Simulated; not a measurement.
# NaCa4Lu3: competing structures

Method: DFT PBE, scalar-relativistic, plane waves, PAW. All cells share a 420 eV cutoff and Γ-centred k meshes spaced at most about 0.3 Å⁻¹ (about 0.25 or finer for metals, 2π included). No spin polarisation.

Energies over the elements count from the elements' standard structures at the same level, with no fitted energy shifts.

These are static total energies at zero pressure. Only the structures computed here compete, so a lower one can exist. The k mesh leaves some 4 meV/atom of noise in the energy of each metallic cell.

Invented guesses were relaxed alike, and ends that match in structure were merged. ΔE counts from the first row. Coordination counts all near atoms (those within 1.25 times the shortest distance at each site; a plus sign parts nearer from farther groups; a slash parts the counts of unlike sites).

```csv
#,reached from,type and space group,atoms,Å³/atom,coordination,ΔE (meV/atom),gap on mesh (eV)
1,Al4Ni3Pt type (P4/mmm),P4/mmm (No. 123),8,35.8,"Na 12, Ca 12, Lu 12",0,0.00
2,random cell,R-3m (No. 166),8,35.6,"Na 12, Ca 12, Lu 12",61,0.00
3,random cell,I4/mmm (No. 139),8,35.2,"Na 8+6, Ca 14, Lu 10+4/14",61,0.00
4,random cell,Im-3m (No. 229),8,34.9,"Na 8+6, Ca 8+6, Lu 8+6",72,0.00
```

The lowest: Space group P4/mmm (No. 123), tetragonal, a = 3.607 Å, c = 22.002 Å. Na is surrounded by 4 Na at 3.61 Å and 8 Ca at 3.90 Å; Ca on its first site has 4 Ca at 3.61 Å, 4 Lu at 3.67 Å and 4 Na at 3.90 Å; around Ca on its second site lie 4 Ca at 3.61 Å and 8 Lu at 3.71–3.72 Å; Lu on a site of symmetry 4mm has 4 Lu at 3.61 Å and 8 Ca at 3.67–3.72 Å; Lu on a site of symmetry 4/mmm is surrounded by 4 Lu at 3.61 Å and 8 Ca at 3.71 Å. Its energy over the elements is +0.17 eV/atom. A positive value: parting into the elements would lower its energy. An observed structure of this formula, if there is one, may be missing.

```cif
data_structure
_symmetry_space_group_name_H-M 'P4/mmm'
_symmetry_Int_Tables_number 123
_cell_length_a 3.6069
_cell_length_b 3.6069
_cell_length_c 22.0025
_cell_angle_alpha 90.000
_cell_angle_beta 90.000
_cell_angle_gamma 90.000
_cell_volume 286.24
loop_
_atom_site_label
_atom_site_type_symbol
_atom_site_symmetry_multiplicity
_atom_site_Wyckoff_symbol
_atom_site_fract_x
_atom_site_fract_y
_atom_site_fract_z
_atom_site_occupancy
Na1 Na 1 c 0.50000 0.50000 0.00000 1
Ca1 Ca 2 g 0.00000 0.00000 0.86590 1
Ca2 Ca 2 g 0.00000 0.00000 0.37727 1
Lu1 Lu 2 h 0.50000 0.50000 0.25417 1
Lu2 Lu 1 d 0.50000 0.50000 0.50000 1
```

The second: Space group R-3m (No. 166), trigonal, a = 7.357 Å, c = 18.247 Å. Around Na lie 6 Lu at 3.68 Å and 6 Ca at 3.71 Å; Ca on a site of symmetry 2/m is surrounded by 6 Ca at 3.68 Å, 2 Na at 3.71 Å and 4 Lu at 3.71 Å; around Ca on a site of symmetry -3m lie 6 Ca at 3.68 Å and 6 Lu at 3.71 Å; around Lu lie 4 Lu at 3.68 Å, 2 Na at 3.68 Å and 6 Ca at 3.71 Å. Counting all near atoms, the first and the second both have Na 12, Ca 12, Lu 12. Cells relaxed within their symmetry can be saddle points. Some types were kept out of the candidates beforehand, so the set may lack a known form.
